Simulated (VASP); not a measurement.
Something may be wrong with this VASP 6.6.1 calculation of CrB.

The input INCAR:

```
SYSTEM = CrB
  ALGO = Normal
  EDIFF = 1E-16
  EDIFFG = -0.01
  ENCUT = 600
  GGA = PS
  IBRION = 2
  ISIF = 3
  ISMEAR = -1
  ISPIN = 2
  LASPH = .True.
  LCHARG = .False.
  LMAXMIX = 4
  LORBIT = 11
  LREAL = .False.
  LWAVE = .False.
  MAGMOM = 3 0
  NELM = 97
  NSW = 30
  PREC = Accurate
  PSTRESS = 0
  SIGMA = 0.05
```

Contents of KPOINTS:

```
k-points
0
Gamma
  8 8 8
  0 0 0
```

POSCAR

```
CrB
1.0
    0.0000000000      2.0796800000      2.0796800000
    2.0796800000      0.0000000000      2.0796800000
    2.0796800000      2.0796800000      0.0000000000
Cr B
1 1
Direct
    0.5000000000      0.5000000000      0.5000000000
    0.0000000000      0.0000000000      0.0000000000
```

Potentials or basis: VASP PAW PBE potentials, release 64 (Cr_pv, B).

The run is started by

```console
$ cat potpaw_PBE.64/Cr_pv/POTCAR potpaw_PBE.64/B/POTCAR > POTCAR
$ mpirun -np 1 vasp_std > vasp.out
```

OUTCAR:

```text
SYSTEM = CrB
   EDIFF = 1E-16
   EDIFFG = -0.01
   ENCUT = 600
   GGA = PS
   IBRION = 2
   ISIF = 3
   ISMEAR = -1
   ISPIN = 2
   LASPH = .True.
   LORBIT = 11
   LREAL = .False.
   NELM = 97
   NSW = 30
   PREC = Accurate
   PSTRESS = 0

 ion  position               nearest neighbor table
   1  0.500  0.500  0.500-   2 2.08   2 2.08   2 2.08   2 2.08   2 2.08   2 2.08
   2  0.000  0.000  0.000-   1 2.08   1 2.08   1 2.08   1 2.08   1 2.08   1 2.08

  LATTYP: Found a face centered cubic cell.
 ALAT       =     4.1593600000

  Lattice vectors:
[... 1843 lines left out ...]
  ext. energy  EPLUGINS =         0.00000000
  ---------------------------------------------------
  free energy    TOTEN  =       -17.47429512 eV

  energy without entropy =      -17.46183411  energy(sigma->0) =      -17.46806461

------------------------ aborting loop because hard stop was set ---------------------------------------

  FORCE on cell =-STRESS in cart. coord.  units (eV):
  Direction    XX          YY          ZZ          XY          YZ          ZX
  --------------------------------------------------------------------------------------
  -------------------------------------------------------------------------------------
  Total       -0.0048834     -0.0048834     -0.0048834     -0.0000000     -0.0000000      0.0000000
  in kB       -0.4473642     -0.4473642     -0.4473642     -0.0000000     -0.0000000      0.0000000
  external PRESSURE =      -0.4473642 kB  Pullay stress =       0.0000000 kB
[... 17 lines left out ...]
  FREE ENERGIE OF THE ION-ELECTRON SYSTEM (eV)
  ---------------------------------------------------
  free  energy   TOTEN  =       -17.4742951151 eV

  energy  without entropy=      -17.4618341090  energy(sigma->0) =      -17.46806461

 total charge

# of ion       s       p       d       tot
------------------------------------------
    1        0.348   6.445   4.450  11.243
    2        0.780   1.173   0.000   1.953
--------------------------------------------------
tot          1.128   7.618   4.450  13.196

 magnetization (x)

# of ion       s       p       d       tot
------------------------------------------
    1       -0.000   0.000   0.000   0.000
    2       -0.000  -0.000   0.000  -0.000
--------------------------------------------------
tot         -0.000  -0.000   0.000   0.000
```

On the terminal:

```text
POSCAR found type information on POSCAR CrB
 POSCAR found :  2 types and       2 ions
 scaLAPACK will be used
[... 58 lines left out ...]

 soft stop encountered!  aborting job ...
 deleting file STOPCAR
```

Question: How did it end, and where is the flaw?

Answer: The calculation hadn't finished when its time ran out. The input holds a flaw that was put in on purpose: threshold below the noise (EDIFF = 1e-16).

Time and hardware: of two timed runs behind this (inputs of 2 atoms; 1 unconverged or failed), the shorter lasted 46 s of wall time and the longer 5 min, on one MPI rank of AMD EPYC 7R43 (Zen 3). The hosts were shared with other jobs, which can slow a run.
